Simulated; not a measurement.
**LiBH₄ at a changed volume — electric field gradients**

The cell is a COD entry, relaxed with PBE at fixed cell and then changed (volume scaled by 0.95).

```
CELL_PARAMETERS angstrom
6.34007 0.00000 0.00000
0.00000 2.60852 2.60109
0.00000 -2.60852 2.60109
ATOMIC_POSITIONS crystal
Li 0.00000 0.99834 0.99834
Li 0.50000 0.99834 0.99834
B 0.25000 0.48443 0.01743
B 0.75000 0.01743 0.48443
H 0.25000 0.75377 0.19559
H 0.75000 0.19559 0.75377
H 0.09661 0.47145 0.82556
H 0.90339 0.82556 0.47145
H 0.40339 0.47145 0.82556
H 0.59661 0.82556 0.47145
H 0.25000 0.25076 0.23973
H 0.75000 0.23973 0.25076
```

Atom numbers follow the list; atoms alike are taken as one site, whose name carries the number of the first.

Level of theory: DFT, PBE, plane waves and PAW (field gradients read without the response of the frozen cores, which leaves them typically 4 to 6 % off), scalar-relativistic, 420 eV cutoff, Γ-centred 5×7×7 k-points, Fermi–Dirac smearing 0.02 eV.

V_zz is the principal component of the electric field gradient with the largest magnitude, η = (V_xx − V_yy)/V_zz and C_Q = eQV_zz/h.

⁷Li: I = 3/2, Q = -40.10 mb; ¹¹B: I = 3/2, Q = 40.59 mb; ²H: I = 1, Q = 2.858 mb. Quadrupole moments are those of Pyykkö's year-2017 table.

```tsv
site	atoms (order as listed)	first shell	V_zz (10²¹ V/m²)	η	C_Q (MHz)
Li	1, 2	8 H at 1.96–2.13 Å	-0.034	0.01	0.033
B	3, 4	4 H at 1.19–1.20 Å	0.26	0.69	0.259
H5	5, 6	1 B at 1.19 Å; also 2 Li at 1.96 Å	2.01	0.11	0.139
H7	7, 8, 9, 10	1 B at 1.20 Å; also 1 Li at 1.96 Å	1.87	0.14	0.129
H11	11, 12	1 B at 1.19 Å; also 2 Li at 2.04 Å	2.00	0.07	0.138
```

At H5, H7 and H11 V_zz points along its bond to B (within 2°) in each case.

The lattice is static: at room temperature BH₄ may turn and average the couplings of its hydrogen. At this changed cell the PBE pressure is 7 GPa. The atoms aren't relaxed in the changed cell (largest force 0.4 eV/Å).

The run took 5.1 s of wall time (5.1 s of CPU time) and 0.37 GiB at its peak, on 1 thread of Intel Xeon 6975P-C (Granite Rapids) (x86_64; 16 cores open to the job, memory cap 3.0 GiB, no GPU), a shared host with a load of 0.4 a core.
